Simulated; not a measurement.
Consider a crystal of Ba₂Bi₃ in space group Immm (No. 71), with Ba on 4i; Bi on 4h and 2d.

Theory: DFT PBE, scalar-relativistic, plane waves, PAW. Cutoff 420 eV, Γ-centred mesh, Gaussian smearing, no spin polarisation.

Energies over the elements count from the elements' standard structures at the same level, with no fitted energy shifts.

Task: Give the relaxed lattice parameters and positions.

Result:

Space group Immm (No. 71). a = 4.889 Å, b = 7.922 Å, c = 10.265 Å, α = 90.00°, β = 90.00°, γ = 90.00°
```csv
atom,site,symmetry,x,y,z
Ba,4i,mm2,0.5000,0.5000,0.2780
Bi,4h,m2m,0.5000,0.7944,0.0000
Bi,2d,mmm,0.0000,0.5000,0.0000
```

Ba is surrounded by 8 Bi at 3.69–3.76 Å, 7 Ba at 4.56–4.89 Å and 2 Bi at 4.57 Å; Bi on a site of symmetry m2m is surrounded by 3 Bi at 3.26–3.38 Å and 6 Ba at 3.69–3.72 Å; Bi on a site of symmetry mmm is surrounded by 4 Bi at 3.38 Å and 4 Ba at 3.76 Å. Another local minimum with the same sites may exist.

Task: And its energy and gap?

Result: The formation energy is −0.79 eV/atom. The gap on the 8×8×8 mesh of the 5-atom cell is 0 eV (a metal). Whether it is stable depends on the other phases of the system, which aren't compared here.

The last run used Gaussian smearing of 0.10 eV. Spin–orbit coupling, which can matter for Bi, is left out. A later test with randomly moved atoms came back to the same energy, though modes that don't fit the test's cell weren't probed.

Time and hardware: of two of the runs behind this (PBE cell relaxation; inputs of 5 atoms), the shorter took 89 s of wall time and the longer 2.8 min, on one thread of Intel Xeon at 2.7 GHz. Launch command: `dft run input.yaml --threads 1 --pin off --max-ram 2560MiB --backend cpu --events-out ev --progress --plain --runs-dir out`. The hosts were shared with other jobs. The program was a development build.
